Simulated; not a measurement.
Input

```yaml
crystal:
  lattice:
    - [0.0, 3.0270582747, 3.0270582747]
    - [3.0270582747, 0.0, 3.0270582747]
    - [3.0270582747, 3.0270582747, 0.0]
  atoms:
    - { symbol: Zr, position: [0.125, 0.125, 0.125] }
    - { symbol: Zr, position: [0.875, 0.875, 0.875] }
hamiltonian:
  xc: lda
  pseudopotentials:
    kind: paw_fr
    paw:
      Zr: "pseudopotentials/Zr.paw"
basis:
  ecutwfc: 420
  fft_grid_basis: typed
kpoints:
  mp_grid: { grid: [9, 9, 9], shift: [0, 0, 0] }
magnetization:
  noncollinear: true
  spin_orbit: true
scf:
  occupations: { method: fermi_dirac, width: 0.1 }
```

and its output:

```
Warning: the record states the generating functional pbe (its physics header spells it `PBE`), which answers neither for hamiltonian.xc's functional nor for the lda family's — results may be inconsistent (PPs are generated against a specific XC)
Engine: dft, aarch64-unknown-linux-gnu
Pseudopotentials: kind: paw_fr
Pseudopotential: Zr, paw_fr, valence charge 12, recommended cutoff 420 eV (normal) 
Functional definition: SPW92
  exchange = slater_x
  correlation = pw_c
non-collinear run that drives no moment, with spin-orbit: no starting moment large enough to seed its density (crystal.atoms[].spin), no starting occupations that ask for one, no magnetisation constraint and no magnetic field, so the semilocal B_xc is pinned to zero
Crystal: 2 atoms, lattice volume = 55.474 Å³
Basis set: ecut = 420 eV, 1067 PW (Γ)
Bands: 32, of which v1, the nominal top of the filled ones, is band 24 counted from 1 (23 counted from 0)
Symmetry: 48 space group operations + 48 with time reversal
Magnetic group: BNS 227.129 (UNI 1631), of the structure as read, at distance tolerance 3.8e-5 Å
k-points: 35 of 729
Projection manifold: j_resolved (fully-relativistic pseudo-atomic orbitals)
Non-local potential: Zr, projectors of the file, l = 0: 3, l = 1: 4, l = 2: 4, l = 3: 4
PAW form: soft (Blöchl's): semilocal exchange-correlation on the pseudo side does not see the compensation charge
PAW frozen core: Zr, regenerated for the run's functional, and the local potential with it (the file was generated under x = pbe(κ = 0.804, μ = 0.2195149727645171), c = pbe(β = 0.06672455060314922))
PAW one-centre angular grid: Zr, 590 points (default); XC on 64 Gauss nodes
Initial density: superposition of atomic densities (chi_scale 0.1, normalization cell)
Initial wavefunctions: pseudopotential atomic-orbital guess
Functional: x = slater, c = lda
SCF iter   1: F=—  HF=-8152.063026 eV  |F-HF|=—  |Δ(HF+E_count)|=         —  Δρ=2.40e-2  dr2=4.81e-1  dr2_m=0.00e0 (ungated)  ethr=3.10e-3  |M|=0.00e0 ∫|m|=0.00e0 μB  |m|>n=0.0e0 m-floor=0.0e0 τ_xc=0.0e0  β_m=0.30  ⟨swp⟩=5.1  Hψ=2440  notcnv=0
spin=Noncollinear: Kerker preconditioning applied to the charge; magnetization (m_x, m_y, m_z) channels mix plain (no charge-response kernel on spin).
SCF iter   2: F=—  HF=-8151.997034 eV  |F-HF|=—  |Δ(HF+E_count)|=   6.60e-2  Δρ=1.84e-2  dr2=2.97e-1  dr2_m=0.00e0 (ungated)  ethr=2.01e-3  |M|=0.00e0 ∫|m|=0.00e0 μB  |m|>n=0.0e0 m-floor=0.0e0 τ_xc=0.0e0  β_m=0.65  ⟨swp⟩=1.0  Hψ=700  notcnv=0
SCF iter   3: F=—  HF=-8151.889632 eV  |F-HF|=—  |Δ(HF+E_count)|=   1.07e-1  Δρ=2.88e-3  dr2=4.72e-3  dr2_m=0.00e0 (ungated)  ethr=1.24e-3  |M|=0.00e0 ∫|m|=0.00e0 μB  |m|>n=0.0e0 m-floor=0.0e0 τ_xc=0.0e0  β_m=0.82  ⟨swp⟩=2.0  Hψ=840  notcnv=0
SCF iter   4: F=—  HF=-8151.889714 eV  |F-HF|=—  |Δ(HF+E_count)|=   8.23e-5  Δρ=8.80e-4  dr2=4.17e-4  dr2_m=0.00e0 (ungated)  ethr=1.96e-5  |M|=0.00e0 ∫|m|=0.00e0 μB  |m|>n=0.0e0 m-floor=0.0e0 τ_xc=0.0e0  β_m=0.91  ⟨swp⟩=1.8  Hψ=734  notcnv=0
SCF iter   5: F=—  HF=-8151.889787 eV  |F-HF|=—  |Δ(HF+E_count)|=   7.32e-5  Δρ=1.63e-4  dr2=1.49e-5  dr2_m=0.00e0 (ungated)  ethr=1.74e-6  |M|=0.00e0 ∫|m|=0.00e0 μB  |m|>n=0.0e0 m-floor=0.0e0 τ_xc=0.0e0  β_m=0.96  ⟨swp⟩=1.0  Hψ=561  notcnv=0
SCF iter   6: F=—  HF=-8151.889797 eV  |F-HF|=—  |Δ(HF+E_count)|=   9.29e-6  Δρ=3.28e-5  dr2=3.62e-7  dr2_m=0.00e0 (ungated)  ethr=6.23e-8  |M|=0.00e0 ∫|m|=0.00e0 μB  |m|>n=0.0e0 m-floor=0.0e0 τ_xc=0.0e0  β_m=0.98  ⟨swp⟩=1.6  Hψ=625  notcnv=0
SCF iter   7: F=-8151.889797 eV  HF=-8151.889797 eV  |F-HF|=1.00e-8  |Δ(HF+E_count)|=   3.98e-7  Δρ=4.48e-6  dr2=7.63e-9  dr2_m=0.00e0 (ungated)  ethr=4.17e-10  |M|=0.00e0 ∫|m|=0.00e0 μB  |m|>n=0.0e0 m-floor=0.0e0 τ_xc=0.0e0  ⟨swp⟩=2.2  Hψ=1138  notcnv=0
SCF 1 converged in 7 iterations: F = -8151.889797 eV  dr2 = 7.63e-9
SCF converged after 7 iterations
Magnetization: |M| = 0.0000 μB,  M = (+0.0000, +0.0000, +0.0000) μB
Absolute magnetization: 0.0000 μB (∫|m|)
  site 0: m = (+0.0000, +0.0000, +0.0000) μB, |m| = 0.0000 μB  (R = 1.08 Å)
  site 1: m = (+0.0000, +0.0000, +0.0000) μB, |m| = 0.0000 μB  (R = 1.08 Å)
Free energy (F): -8151.889797 eV
Harris-Foulkes:  -8151.889797 eV  (|F-HF|=1.00e-8)
Internal energy: -8151.748274 eV  (E = F + TS)
E sigma→0 (E₀):  -8151.819035 eV
Entropy (-TS):   -0.141523 eV (-70.762 meV/atom)
Fermi energy:    10.522354 eV
--- Per-component energies (eV) ---
  E_band       = -270.202608
  E_kinetic    = 671.435706
  E_local      = -1699.341415  (includes V_loc(G=0)·N_el)
  E_nonlocal   = 177.041775
  E_hartree    = 565.344011
  E_xc         = -319.388913
  E_vxc        = -379.333945  (∫ρ·V_xc dr)
  E_paw        = -5702.592145  (= ΣΔE_a)
  E_vpaw       = -170.693682  (= ΣTr[D̂ρ^β])
  E_aug_tail   = 0.000049  (compensation charges beyond the density's cutoff)
  E_ewald      = -1844.990814
  E_core_change = 0.743473  (= ΣΔE_core)
  E_smearing   = -0.141523  (= −TS)
  E_closure    = -0.000000  (closes the sum)
  Σ components = -8151.889797   (vs F -8151.889797, Δ=0.00e0)
```

Timing: the run behind this (2 atoms in its input) took 3.5 s (wall time) on 2 threads (processor not recorded). The program was a development build.
